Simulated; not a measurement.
## ZrB2: a bulk modulus from differences

The cell was reached from a generator's guess, though it ends in a space group that the part of the Crystallography Open Database at hand lists for this formula.

Level of theory: DFT PBE, scalar-relativistic, plane waves, PAW. Settings of the last relaxation (3-atom cell): 420 eV, 12×12×10 k points, Gaussian smearing of 0.10 eV, no spin polarisation.

Space group P6/mmm (No. 191). a = 3.171 Å, b = 3.171 Å, c = 3.543 Å, α = 90.00°, β = 90.00°, γ = 120.00°
```csv
atom,site,symmetry,x,y,z
Zr,1b,6/mmm,0.0000,0.0000,0.5000
B,2c,-6m2,0.3333,0.6667,0.0000
```

The cell was set to several volumes, with shape and atoms relaxed at each where symmetry leaves them free. Pressure is positive in compression, and energies count from the lowest row. No row has a gap on its mesh.

| row | V (Å³/atom) | P (GPa) | ΔE (meV/atom) |
| --- | --- | --- | --- |
| 1 | 9.049 | 39.08 | 135.5 |
| 2 | 9.357 | ? | ? |
| 3 | 9.666 | 16.63 | 30.4 |
| 4 | 9.974 | 7.69 | 7.2 |
| 5 | 10.283 | 0.00 | 0.0 |
| 6 | 10.591 | -6.63 | 6.5 |
| 7 | 10.900 | -12.35 | 25.0 |
| 8 | 11.311 | -18.76 | 65.2 |

Problem. Find B = −V·ΔP/ΔV from rows 4 and 6 and from rows 1 and 3, and from the two its slope B′ and its value B0 at zero pressure.

Solution. Rows 4 and 6 give −(9.974 + 10.591)/2 × (-6.63 − (7.69))/(10.591 − 9.974) = 238.6 GPa at a mean pressure of 0.53 GPa. Rows 1 and 3 give −(9.049 + 9.666)/2 × (16.63 − (39.08))/(9.666 − 9.049) = 340.5 GPa at a mean pressure of 27.85 GPa. So B′ = (340.5 − 238.6)/(27.85 − (0.53)) = 3.73 and B0 = 238.6 − 3.73 × (0.53) = 236.6 GPa. A third-order Birch–Murnaghan fit to all the energies gives B0 = 237.7 GPa and B′ = 3.9.

Problem. Estimate the pressure and energy of row 2.

Solution. From row 5, V0 = 10.283 × (1 + (0.00)/236.6) = 10.283 Å³/atom. Murnaghan's form P = (B0/B′)·[(V0/V)^B′ − 1] gives (236.6/3.73) × [(10.283/9.357)^3.73 − 1] = 26.76 GPa; the computed pressure is 27.01 GPa, so the estimate is off by -0.25 GPa. The work of compression from row 3, with the mean of the two pressures, gives ΔE = 30.4 + (26.76 + 16.63)/2 × (9.666 − 9.357)/160.2 × 1000 = 72.2 meV/atom (1 eV/Å³ = 160.2 GPa); the computed value is 72.2 meV/atom.

All volumes keep the k mesh of the relaxed cell. A later test with randomly moved atoms came back to the same energy, though modes that don't fit the test's cell weren't probed.

ZrB2 resists compression strongly, and the finite-difference value of 236.6 GPa lies close to the 237.7 GPa from the energy fit. Since both draw on the same set of calculations, this shows internal consistency rather than accuracy against experiment. The stiffness fits the known bonding of the diborides: zirconium donates charge to the boron honeycomb, filling bonding states of its covalent sp2 and π network, while Zr 4d–B 2p hybridisation ties the metal layers to the boron sheets. The absence of a gap is no contradiction, because metallic conduction can coexist with strong directional bonds.

The response is clearly anharmonic. For equal volume changes about the minimum, compression to 9.666 Å³/atom costs 30.4 meV/atom, but expansion to 10.900 Å³/atom only 25.0. Short-range repulsion steepens as the atoms are pushed together, whereas the bonding forces weaken as they are drawn apart. A bulk modulus measures resistance to volume change alone, so the material's noted hardness, which also depends on shear and plastic flow, doesn't follow from these numbers.

Wall times, where recorded: PBE fixed-volume relaxation (7 runs, 3 atoms), 8.1 to 14 s each; PBE cell relaxation (2 runs, 3 to 6 atoms), 12 to 47 s each. They ran on one thread of Arm Neoverse V2. Launch command: `dft run input.yaml --threads 1 --pin off --max-ram 2560MiB --backend cpu --events-out ev --progress --plain --runs-dir out`. The times give a sense of scale, and aren't a controlled comparison. The hosts were shared, and the program was a development build.
